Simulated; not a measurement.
**Is this Zn2Cd3Se5 stable against decomposition?**

These are results of DFT PBE, scalar-relativistic, plane waves, PAW, not measurements. All cells share a 420 eV cutoff and Γ-centred k meshes spaced at most about 0.3 Å⁻¹ (2π included). No spin polarisation.

Formation energies are uncorrected and refer to the elements' standard structures at the same level.

Temperature and zero-point effects are left out. The reference form of Se is held partly by dispersion forces, which this level lacks.

The competitors are the elements and 9 reference phases of this chemical system (from databases or known types, among them CdSe, CdSe2, Zn3Cd, Zn3CdSe4, Zn4CdSe5, ZnCd3Se4, ZnCdSe2, ZnSe), relaxed at the same level; other known phases may be missing.

The candidate was reached from: Zn and Cd ordered on zinc blende sites.

```yaml
crystal:
  lattice:
    - [-2.11525, 2.11525, 15.15741]
    - [2.11525, -2.11525, 15.15741]
    - [2.11525, 2.11525, -15.15741]
  atoms:
    - { symbol: Zn, position: [0.90172, 0.90172, 0.00000] }
    - { symbol: Zn, position: [0.09828, 0.09828, 0.00000] }
    - { symbol: Cd, position: [0.69658, 0.69658, 0.00000] }
    - { symbol: Cd, position: [0.30343, 0.30343, 0.00000] }
    - { symbol: Cd, position: [0.50000, 0.50000, 0.00000] }
    - { symbol: Se, position: [0.25000, 0.75000, 0.50000] }
    - { symbol: Se, position: [0.85711, 0.35711, 0.50000] }
    - { symbol: Se, position: [0.44633, 0.94633, 0.50000] }
    - { symbol: Se, position: [0.05367, 0.55367, 0.50000] }
    - { symbol: Se, position: [0.64289, 0.14289, 0.50000] }
```

Question: Where does it stand against these competitors?

Answer: Not stable. Its formation energy is -0.652 eV/atom. The lowest competing mixture at this composition is this:

```json
{"phase": "CdSe", "space group": "F-43m (No. 216)", "source": "Materials Project", "share of atoms": "0.6000", "ΔE_f (eV/atom)": "-0.633"}
{"phase": "ZnSe", "space group": "F-43m (No. 216)", "source": "Materials Project", "share of atoms": "0.4000", "ΔE_f (eV/atom)": "-0.713"}
```

The mixture lies at -0.665 eV/atom, and the candidate lies 13 meV/atom above it. The candidate matches no cell in the subsets of the Crystallography Open Database and the Materials Project at hand. Such a margin is small enough for a metastable phase. Whether it is a true minimum wasn't tested by phonons.
